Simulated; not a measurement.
The cell is B2SbAs as one 4-atom ordering (P-4m2) on the zincblende lattice; cell and atoms were relaxed with r2SCAN. Space group P-4m2 (No. 115), tetragonal; conventional cell a = 3.547 Å, c = 5.034 Å, 15.83 Å³ an atom. Around As lie 4 B at 2.12 Å; around B lie 2 As at 2.12 Å and 2 Sb at 2.23 Å; around Sb lie 4 B at 2.23 Å.

The questions ask for values computed with an electronic-structure code on this geometry. Values at 0 K without nuclear motion; no magnetic order is allowed, and the phase may be a hypothetical one.

Given (8×8×6 mesh): With r2SCAN the valence top lies at Γ and the conduction bottom at Γ–Z (0.38 of the way from Γ), 0.95 eV higher; the smallest vertical gap, at Γ, is 1.01 eV.

(1) Estimate the gap with PBE on 8×8×6.

(2) How does the gap change from r2SCAN to PBE+SOC (8×8×6)?

(3) Estimate the gap with HSE06 on 6×6×4.

(4) How does the gap change from r2SCAN to PBE0 (6×6×4)?

(5) Going by these computed values, what does each step up buy?

Results:

(1) With PBE the valence top lies at Γ and the conduction bottom at Γ–Z (0.40 of the way from Γ), 0.82 eV higher; the smallest vertical gap, at Γ, is 0.90 eV. The gap differs by -0.13 eV from r2SCAN's.

(2) With PBE+SOC the valence top lies at Γ and the conduction bottom at Γ–Z (0.38 of the way from Γ), 0.73 eV higher; the smallest vertical gap, at Γ, is 0.81 eV. Spin-orbit coupling itself accounts for -0.09 eV. The gap differs by -0.22 eV from r2SCAN's.

(3) HSE06 gives an indirect gap of 1.39 eV, from Γ to Γ–Z (0.38 of the way from Γ); the least direct gap is 1.45 eV at Γ. The gap differs by +0.44 eV from r2SCAN's.

(4) PBE0 gives an indirect gap of 2.05 eV, from Γ to Γ–Z (0.38 of the way from Γ); the least direct gap is 2.12 eV at Γ. The gap differs by +1.10 eV from r2SCAN's.

(5) Set against the finite-basis gap of 1.28 eV from G0W0@PBE (189 empty bands, 120 eV, 4×4×4), the closest functional is HSE06, which differs by +0.11 eV, at about 10 times r2SCAN's cost; G0W0 itself took about 8 times r2SCAN's cost. The others: r2SCAN -0.33, PBE -0.46, PBE0 +0.77 eV. The yardstick's own error is a tenth of an eV or more. r2SCAN covers 22 % of the step from PBE to HSE06, while HSE06 needs about 10 times r2SCAN's cost (on a coarser mesh). For gaps to 0.1 eV, spin-orbit coupling (up to 0.09 eV here) is at the margin. Among these functionals the gap stays indirect.

Only the levels marked +SOC include spin-orbit coupling.

Where an edge lies off the special points, it is a point of the mesh or the k point where a search put PBE's edge or least direct gap, reused for the other functionals, whose own edges may lie a little apart.

The meshes of the hybrids are coarse, so their gaps aren't converged to the digits shown.

Cost: 8 timed runs behind this (inputs of 4 atoms) needed 8.2 s to 2 min of wall time each (median 27 s), on 2 threads (processor not recorded). For example: PBE band structure, 8.2 s; r2SCAN single point, 12 s; PBE relaxation, 16 s; r2SCAN relaxation, 24 s; HSE06 single point, 2 min; PBE0 single point, 2 min. Launch command: `dft run input.yaml --threads 2 --pin off --max-ram 2211MiB --backend cpu --events-out ev --progress --plain --runs-dir out`. The times give a sense of scale, and aren't a controlled comparison. The program was a development build.
